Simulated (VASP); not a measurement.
# PbS: screened Coulomb integrals of an active space by constrained RPA

PbS, molecule in box, 2 atoms in the cell.

| Functional | Screened Coulomb integral, mean over all pairs of target states (eV) | Bare Coulomb integral, mean over all pairs (eV) | Time (s) |
|---|---|---|---|
| LDA | 4.57 | 8.75 | 18 |
| PBE | 4.61 | 8.74 | 17 |
| r2SCAN | 5.08 | 8.75 | 42 |
| PBE0 | 5.74 | 8.70 | 37 |
| HSE06 | 5.27 | 8.70 | 60 |

Limits: bands 10 and 11 have equal energies; bands 12 and 13 have equal energies, and equal levels are mixed arbitrarily, so single integrals with them aren't fixed; the molecule sits in a small periodic box, whose images bear on all the integrals, and no larger one was tried.

## Input of the first row

INCAR.step1:
```
SYSTEM = PbS
ENCUT = 350 ; PREC = Accurate
ISMEAR = -1 ; SIGMA = 0.02
LASPH = .TRUE. ; EDIFF = 1E-7
GGA = CA ; ALGO = Normal
NELM = 150 ; LWAVE = .TRUE.
LCHARG = .FALSE.
```

INCAR.step2, as INCAR.step1 but for:
```
- ALGO = Normal
- NELM = 150
+ ALGO = Exact
+ NELM = 1
+ NBANDS = 131
+ LOPTICS = .TRUE.
```

INCAR.step3:
```
SYSTEM = PbS
ENCUT = 350 ; PREC = Accurate
ISMEAR = -1 ; SIGMA = 0.02
LASPH = .TRUE. ; GGA = CA
ALGO = CRPA ; NBANDS = 132
ENCUTGW = 90 ; PRECFOCK = Fast
LOCALIZED_BASIS = BLOCH ; LWAVE = .FALSE.
LCHARG = .FALSE. ; NCRPA_BANDS = 10 11 12 13
NTARGET_STATES = 10 11 12 13
```

KPOINTS:
```
k-points
0
Gamma
  1 1 1
```

POSCAR:
```
PbS
1.0
    5.0000000000      0.0000000000      0.0000000000
    0.0000000000      5.0000000000      0.0000000000
    0.0000000000      0.0000000000      7.2900000000
S Pb
1 1
Direct
    0.5000000000      0.5000000000      0.3431506900
    0.5000000000      0.5000000000      0.6568493100
```

Commands (each step's output is kept before the next begins):
```
cat potpaw_LDA.64/S_GW/POTCAR potpaw_LDA.64/Pb_d_GW/POTCAR > POTCAR
cp INCAR.step1 INCAR
mpirun -np 4 vasp_std > vasp.out
cp INCAR.step2 INCAR
mpirun -np 4 vasp_std > vasp.out
cp INCAR.step3 INCAR
mpirun -np 4 vasp_std > vasp.out
```

Changes of the last row against the first:
```
(all steps)
- GGA = CA
+ GGA = PE
+ LHFCALC = True
+ HFSCREEN = 0.2
- cat potpaw_LDA.64/S_GW/POTCAR potpaw_LDA.64/Pb_d_GW/POTCAR > POTCAR
+ cat potpaw_PBE.64/S_GW/POTCAR potpaw_PBE.64/Pb_d_GW/POTCAR > POTCAR
```

VASP 6.6.1 took 18 s on 4 cores (Intel Xeon Platinum 8488C (Sapphire Rapids)), a shared host.
